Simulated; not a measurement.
## Sr2Si — core-level photoemission

Cell: an entry of the Crystallography Open Database (COD), its atoms then relaxed with PBE in this cell, repeated to a supercell; a hole's nearest image is 8.1 Å away.

Space group Pnma (No. 62); a = 8.1300, b = 5.1600, c = 9.5400 Å.

| site | Wyckoff | site symmetry | x | y | z |
| --- | --- | --- | --- | --- | --- |
| Sr1 | 4c | .m. | 0.3493 | 0.2500 | 0.5781 |
| Sr9 | 4c | .m. | 0.4807 | 0.2500 | 0.1740 |
| Si17 | 4c | .m. | 0.7465 | 0.2500 | 0.6016 |

One atom of each set is listed; the run and its k-mesh use a cell of 24 atoms with edges of 8.13, 10.32, 9.54 Å.

Method: Kohn–Sham DFT, PBE, plane waves and PAW, scalar-relativistic, 420 eV cutoff, Γ-centred 3×2×2 k-points, Fermi–Dirac smearing 0.02 eV.

Each value is a total-energy difference between the cell with one core hole and the ground state (ΔSCF), the electron left in the lowest empty state. The cell with the hole is spin-polarised, as the shell with the hole is left with one unpaired spin. These are bare differences without image correction or alignment, so only shifts between sites of one element carry meaning.

Ground-state potentials at the Sr nuclei, against atom 1:

| atom | first shell | ΔV (V) |
| --- | --- | --- |
| 9 | 3 Si at 3.25–3.47 Å; also 5 Sr at 3.76–3.84 Å, 2 Si at 3.83 Å | 0.57 |
| 1 | 4 Si at 3.17–3.24 Å | 0.00 |

Q: The potential gives the initial-state shift. What are the full Sr 3d shifts against atom 1, with the screening of the hole?

A: atom 9: 0.52 eV (final-state part -0.05 eV).

Shifts between sites are good to a few tenths of an eV; absolute PBE values can be off by an eV or more, and the 3d and 4f lines of heavy atoms by several eV. Multiplets, satellites and widths aren't calculated.

The run took 20 min of wall time (20 min of CPU time) and 1.8 GiB at its peak, on 1 thread of Intel Xeon Processor @ 2.50GHz (Skylake/Cascade Lake) (x86_64; 62 cores open to the job, memory cap 3.0 GiB, no GPU), a shared host with a load of 0.8 a core.
